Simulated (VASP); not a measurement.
# V: spin susceptibility from a Zeeman field

V, P6_3/mmc (no. 194), 2 atoms in the cell. PBE, Zeeman field on the spins; PAW potentials V_sv (PBE set).

BEXT (eV): 0.005.

## Input

INCAR.step1:
```
SYSTEM = V
  ALGO = Normal
  EDIFF = 1E-8
  ENCUT = 600
  GGA = PE
  ISMEAR = -5
  ISPIN = 2
  LASPH = .True.
  LCHARG = .True.
  LMAXMIX = 4
  LORBIT = 11
  LREAL = .False.
  LWAVE = .False.
  MAGMOM = 2*0
  NBANDS = 21
  NELM = 200
  PREC = Accurate
  SIGMA = 0.1
```

INCAR.step2, as INCAR.step1 but for:
```
- LCHARG = .True.
+ BEXT = -0.005
+ ICHARG = 11
+ LCHARG = .False.
```

INCAR.step3, as INCAR.step2 but for:
```
- BEXT = -0.005
+ BEXT = 0.005
```

INCAR.step4, as INCAR.step3 but for:
```
- BEXT = 0.005
- ICHARG = 11
+ BEXT = -0.005
+ ICHARG = 1
```

INCAR.step5, as INCAR.step4 but for:
```
- BEXT = -0.005
+ BEXT = 0.005
```

KPOINTS:
```
Automatic mesh
0
Gamma
  35 35 17
  0 0 0
```

POSCAR:
```
V
1.0
    2.6042941027      0.0000000000      0.0000000000
   -1.3021470513      2.2553848518      0.0000000000
    0.0000000000      0.0000000000      4.7233360000
V
2
Direct
    0.3333333333      0.6666666667      0.2500000000
    0.6666666667      0.3333333333      0.7500000000
```

Commands (each step's output is kept before the next begins):
```
cat potpaw_PBE.64/V_sv/POTCAR > POTCAR
cp INCAR.step1 INCAR
mpirun -np 4 vasp_std > vasp.out
cp INCAR.step2 INCAR
mpirun -np 4 vasp_std > vasp.out
cp INCAR.step3 INCAR
mpirun -np 4 vasp_std > vasp.out
cp INCAR.step4 INCAR
mpirun -np 4 vasp_std > vasp.out
cp INCAR.step5 INCAR
mpirun -np 4 vasp_std > vasp.out
```

## Result

- Spin response (muB per atom per eV): 5.18
- Stoner enhancement: 2.94
- Spin susceptibility (1e-6 emu per mole of atoms): 168

Spin moment in the field:

| BEXT (eV) | Density fixed (muB) | Density relaxed (muB) |
|---|---|---|
| -0.005 | 0.0176 | 0.0518 |
| 0.005 | -0.0176 | -0.0518 |

BEXT raises the spin-up levels and lowers the spin-down ones by its value.

VASP 6.6.1 took 1697 s on 4 cores (Intel Xeon Platinum 8259CL @ 2.50GHz (Skylake/Cascade Lake)), a shared host.
